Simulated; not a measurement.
Theory: DFT PBE, scalar-relativistic, plane waves, PAW. Settings: cutoff 420 eV, Γ-centred meshes spaced at most about 0.3 Å⁻¹, and about 0.25 Å⁻¹ or finer for metals (2π included), Gaussian smearing. No spin polarisation.

Temperature and zero-point effects are left out.

Question: Which of these relaxed structures of MgCdSeS₂ is the lowest in energy?
A.

```
CELL_PARAMETERS angstrom
-2.53081 3.04173 4.75893
2.53081 -3.04173 4.75893
2.53081 3.04173 -4.75893
ATOMIC_POSITIONS crystal
Mg 0.00000 0.50000 0.50000
Cd 0.50000 0.50000 0.00000
Se 0.00000 0.00000 0.00000
S 0.74430 0.74430 0.00000
S 0.25570 0.25570 0.00000
```

B.

```
CELL_PARAMETERS angstrom
4.90978 0.00000 0.00000
0.00000 4.90978 0.00000
0.00000 0.00000 5.31077
ATOMIC_POSITIONS crystal
Mg 0.00000 0.00000 0.00000
Cd 0.50000 0.50000 0.50000
Se 0.50000 0.50000 0.00000
S 0.00000 0.50000 0.50000
S 0.50000 0.00000 0.50000
```

C.

```
CELL_PARAMETERS angstrom
3.72823 0.00000 0.00000
0.00000 3.72823 0.00000
0.00000 0.00000 16.97782
ATOMIC_POSITIONS crystal
Mg 0.50000 0.00000 0.26494
Mg 0.00000 0.50000 0.73506
Cd 0.50000 0.00000 0.59132
Cd 0.00000 0.50000 0.40868
Se 0.00000 0.00000 0.00000
Se 0.50000 0.50000 0.00000
S 0.50000 0.00000 0.41722
S 0.00000 0.50000 0.58278
S 0.50000 0.00000 0.75082
S 0.00000 0.50000 0.24918
```

D.

```
CELL_PARAMETERS angstrom
4.83693 -6.57935 0.00000
4.83693 6.57935 0.00000
0.00000 0.00000 4.59312
ATOMIC_POSITIONS crystal
Mg 0.00000 0.00000 0.00000
Cd 0.50000 0.50000 0.00000
Se 0.50000 0.50000 0.50000
S 0.88387 0.88387 0.50000
S 0.11613 0.11613 0.50000
```

Answer: C. The next of these, D, lies 0.66 eV/atom higher. Forms: C P4/nmm; D Cmmm; A Immm; B P4/mmm. Counting S or Se atoms around Cd and Mg (for each partner element, those within 1.25 times its shortest distance or 1.15 times the sum of covalent radii, where it is the nearest in units of that sum or under 1.3; the shortest distance is added where it exceeds 1.18 times the sum of covalent radii): C has Mg 5, Cd 6; D has Mg 4, Cd 2; A has Mg 2, Cd 2; B has Mg 4 from 3.5 Å, Cd 6. C holds Se–Se nets (shortest 2.64 Å); D holds S–S pairs (shortest 2.25 Å) (bonds between like non-metal atoms; other contacts aren't counted). All come from invented guesses.

No dispersion correction is applied, so the spacing and binding between layers, chains or molecules are poorly described (P4/nmm, Cmmm), and this can change margins and order among such cells. Cells relaxed within their symmetry can be saddle points. Some structure types and database cells were kept out of the candidates from the start, so a known form may be missing.
